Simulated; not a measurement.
# Review of an SCF result for SrCoO3

SrCoO3 is taken as a test cell of our own (not relaxed), 5 atoms in the cell.

These are results of a development build ahead of 0.2.0, DFT, PBE+U, norm-conserving potentials, plane waves, scalar-relativistic, not measurements.

```yaml
crystal:
  lattice:
    - [3.744, 0, 0]
    - [0, 3.744, 0]
    - [0, 0, 3.744]
  atoms:
    - { symbol: Sr, position: [0, 0, 0] }
    - { symbol: Co, position: [0.5, 0.5, 0.5], spin: 3.0 }
    - { symbol: O, position: [0.5, 0.5, 0] }
    - { symbol: O, position: [0.5, 0, 0.5] }
    - { symbol: O, position: [0, 0.5, 0.5] }
kpoints:
  mp_grid: { grid: [6, 6, 6], shift: [0, 0, 0] }
hamiltonian:
  xc: pbe
  pseudopotentials: { kind: nc }
  hubbard:
    occupation_matrices:
      up:
        matrix:
          - [0.9, 0, 0, 0, 0]
          - [0, 0.95, 0, 0, 0]
          - [0, 0, 0.95, 0, 0]
          - [0, 0, 0, 0.6, 0]
          - [0, 0, 0, 0, 0.95]
      dn:
        matrix:
          - [0.3, 0, 0, 0, 0]
          - [0, 0.9, 0, 0, 0]
          - [0, 0, 0.3, 0, 0]
          - [0, 0, 0, 0.3, 0]
          - [0, 0, 0, 0, 0.9]
    sites:
      - { site: 1, l: d, u_eff: 3.3, starting_ns: [{ spin: up, occupation_matrix: up }, { spin: down, occupation_matrix: dn }] }
magnetization:
  spin_polarized: true
scf:
  occupations: { method: gaussian, width: 0.1 }
  mixing: { algorithm: broyden }
```

Settings in force: cutoff 1306 eV, smearing width 0.1 eV; occupation matrices typed (Co2 up diagonal 0.9 0.95 0.95 0.6 0.95, Co2 down diagonal 0.3 0.9 0.3 0.3 0.9), Broyden mixing, default search for lower states.

The run converged after 41 iterations in all: spin-polarised, site moments Co2 1.72, O3 0.05, O4 0.05, O5 0.01 μB, total 2.00 μB per cell.

The mesh is too coarse to rank close states of a metal with certainty: differences of some tens of meV/atom may change, at times in sign.

A static U favours moments and orbital order; the result depends on U and need not be the measured state. With one magnetic atom in the cell its copies can only be parallel; orders in a larger cell may lie lower.

Site moments are taken inside atomic spheres and don't add up to the total.

Eigenvalues of the Hubbard occupation matrices: Co2 up 0.71 0.76 1.00 1.00 1.00, down 0.27 0.30 0.34 0.89 0.89.

Q: Has the SCF ended in the lowest solution? If not, by how much is it too high?

A: No, on this mesh. A state 11.1 meV/atom (0.056 eV per cell) lower exists in this cell: spin-polarised, site moments Co2 1.71, O3 0.03, O4 0.01, O5 0.03 μB, total 1.94 μB per cell. It was reached from: standard search for lower states [Co2 3.00 μB]. Its occupation eigenvalues are Co2 up 0.73 0.73 1.00 1.00 1.00, down 0.26 0.31 0.32 0.83 0.96. Only collinear orders within this cell were tried; the true ground state may need a larger cell. No run without spin polarisation was made.

Of two timed runs behind this (PBE+U single point; inputs of 5 atoms), the shorter needed 1.8 min of wall time and the longer 13 min, on 2 threads (processor not recorded).
